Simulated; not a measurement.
## Forms of AlGa₃N₂: one energy to predict

Level of theory: DFT PBE, scalar-relativistic, plane waves, PAW. All cells share a 420 eV cutoff and Γ-centred k meshes spaced at most about 0.3 Å⁻¹ (about 0.25 or finer for metals, 2π included). No spin polarisation.

Temperature and zero-point effects are left out. Rows are sorted by volume; energies count from the lowest form computed. Coordination counts N atoms around Al and Ga (those within 1.25 times the shortest such distance or 1.15 times the sum of covalent radii; a plus sign parts nearer from farther groups; the shortest distance is added where it is long for a bond; a slash parts the counts of unlike sites). The table shows 5 of 8 forms computed.

```
row    form    source  atoms                 coordination  V (Å³/atom)  gap on mesh (eV)  ΔE (meV/atom)
  1    R-3m  invented      6   Al 6, Ga 3/2+12 from 4.0 Å         13.2                 0            267
  2   P-3m1  invented      6      Al 6, Ga 1/6 from 4.2 Å         13.8                 0              ?
  3    P3m1  invented      6  Al 4, Ga 1/3/3+3 from 3.7 Å         14.0                 0              0
  4  P4/mmm  invented      6      Al 2, Ga 4/8 from 3.8 Å         14.1                 0            622
  5      Pm  invented      6                 Al 1, Ga 1/3         15.1                 0            387
```

The cell of row 2:

```
Al Ga N
1.0
     3.17313    0.00000    0.00000
    -1.58657    2.74801    0.00000
     0.00000    0.00000    9.46802
Al Ga N
1 3 2
Direct
  0.00000 0.00000 0.00000
  0.66667 0.33333 0.70678
  0.33333 0.66667 0.29322
  0.00000 0.00000 0.50000
  0.66667 0.33333 0.89728
  0.33333 0.66667 0.10272
```

Problem. Estimate the missing energy, and say where the row ranks.

Solution. 0.34 eV/atom, which puts it above row 1 and below row 5. Counting N atoms around Al and Ga, row 2 has Al 6, Ga 1/6 from 4.2 Å and the lowest form (row 3) has Al 4, Ga 1/3/3+3 from 3.7 Å.

An observed structure of this formula, if there is one, may be missing.

No dispersion correction is applied, so the spacing and binding between layers, chains or molecules are poorly described (R-3m), and this can change margins and order among such cells. Cells relaxed within their symmetry can be saddle points. Some candidate types were left out of the draw beforehand, so a known form may be missing.
